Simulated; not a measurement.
## Relaxing yttrium (bcc)

These are results of DFT, RPBE, plane waves (420 eV) with PAW, scalar-relativistic, not measurements. The PAW files were generated under PBE, with cores re-solved for the functional.

k-point mesh 11×11×11, Fermi-Dirac smearing 0.1 eV, no spin polarisation. Cell and atoms relax.

Starting structure:

```xyz
1
Lattice="-2.0209 2.0209 2.0209 2.0209 -2.0209 2.0209 2.0209 2.0209 -2.0209" Properties=species:S:1:pos:R:3 pbc="T T T"
Y     0.0000    0.0000    0.0000
```

**Question.** What cell does the relaxation end in?

**Answer.** Im-3m with a = 4.100 Å; 34.45 Å³ per atom against 33.01 at the start (4.4 %).

**Question.** How much energy does the relaxation gain?

**Answer.** 7.3 meV per atom.

Run time: the RPBE relaxation behind this took 3.4 s of wall time on 2 threads (processor not recorded). The program was a development build.
